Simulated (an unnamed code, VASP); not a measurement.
ScAl3: VASP beside the unnamed code

```
Sc Al
1.0
     4.15336    0.00000    0.00000
    -2.07668    3.59692    0.00000
     0.00000    0.00000    5.06211
Sc Al
1 3
Direct
  0.33333 0.66667 0.14708
  0.48206 0.51794 0.76290
  0.48206 0.96412 0.76290
  0.03588 0.51794 0.76290
```

Alike in both runs: task relaxation of cell and atoms; functional PBE; k mesh 6 × 6 × 4; occupations gaussian, width 0.1 eV; no spin polarisation.

```csv
,VASP,unnamed code
version,VASP 6.6.1,unnamed code
potentials or method,"VASP PAW PBE potentials, release 64 (Sc_sv, Al)","scalar-relativistic, plane waves, PAW"
plane-wave cutoff (eV),600,420
valence electrons in the cell,20,20
```

The unnamed code gave:

| Quantity | Value |
| --- | --- |
| gap on the k mesh at the Fermi level, each at its own relaxed structure (eV) | none |
| relaxed volume (Å³/atom) | 30.31 |
| relaxed cell length with the largest relative difference (Å) | 5.245 |
| energy change over the relaxation (meV/atom) | -3127 |

**Question.** Estimate VASP's values.

**Answer.** gap on the k mesh at the Fermi level, each at its own relaxed structure (eV): none; relaxed volume (Å³/atom): 30.26; relaxed cell length with the largest relative difference (Å): 5.239; energy change over the relaxation (meV/atom): -3142.

A gap of «none» marks a metal or a gap that the smearing closes.

Caveats: the volume moved by over 15 % (VASP).

Run times:

- unnamed code: 138 s of wall time on 1 thread of an Intel Xeon at 2.5 GHz (Skylake/Cascade Lake), started by `dft run input.yaml --threads 1 --pin off --max-ram 2560MiB --backend cpu --events-out ev --progress --plain --runs-dir out`.

Each time is that of a single run on a shared host, so it is rough. The unnamed code's time covers its whole relaxation, of 11 steps. The unnamed code was a development build.
